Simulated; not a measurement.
Runs of the program on TiAs. It takes space group P4/mmm (No. 123, tetragonal). Conventional cell: a = 3.586 Å, b = 3.586 Å, c = 2.809 Å, α = 90.00°, β = 90.00°, γ = 90.00°. Ti (site symmetry 4/mmm) has 4 As at 2.54 Å and 2 Ti at 2.81 Å as nearest neighbours. As (site symmetry 4/mmm) is surrounded by 4 Ti at 2.54 Å and 2 As at 2.81 Å. The cell was built by a generator and needn't be a form met in nature.

```tsv
task	level	spin	cell	k mesh	points for each segment of the path	gap on the mesh (eV)	pressure (GPa)	relaxed volume (Å³/atom)
band structure	LDA	SOC, no magnetisation	as given	6 × 6 × 7	14	none	-2.9	-
relaxation of cell and atoms	BLYP+D4	off	relaxed	8 × 8 × 9	-	none	0.0	(b)
band structure	PBEsol	off	as given	8 × 8 × 9	14	none	0.5	-
relaxation of cell and atoms	LDA	off	relaxed	8 × 8 × 9	-	none	0.0	17.73
relaxation of cell and atoms	BLYP+D3(BJ)	off	relaxed	8 × 8 × 9	-	none	0.0	(a)
```

Alike in all rows: potentials or basis built-in PAW; cutoff (eV) 420; smearing fermi-dirac 0.05 eV.

Problem. Fill in the values left out.

Solution. (a) 18.01; (b) 19.03.

Caveats: the PAW data sets come from PBE, with cores solved anew for the run's functional, which leaves a small shift of forces and pressure; the plane-wave basis is chosen anew once the cell has moved, so the energies of steps on either side of that aren't comparable (some runs); pairwise dispersion overbinds metals, which lowers pressure and volume (some runs).

A k mesh can miss the band edges, and rows without SOC leave out spin-orbit coupling on As.

A gap of «none» marks a metal or a gap under the smearing width.

Runs at the PBE level aren't shown here.

Wall times with 2 atoms in the input: PBEsol band structure, 3.2 s; BLYP+D3(BJ) cell relaxation, 5.6 s; LDA cell relaxation, 7.9 s; BLYP+D4 cell relaxation, 8.7 s; LDA band structure with spin-orbit coupling, 17 s. They ran on 2 threads of Arm Neoverse V1 or Arm Neoverse V2. Launch command: `dft run input.yaml --threads 2 --pin off --max-ram 5632MiB --backend cpu --events-out ev --progress --plain --runs-dir out`. Each time covers all that its run computed. The hosts were shared with other jobs. The program was a development build.
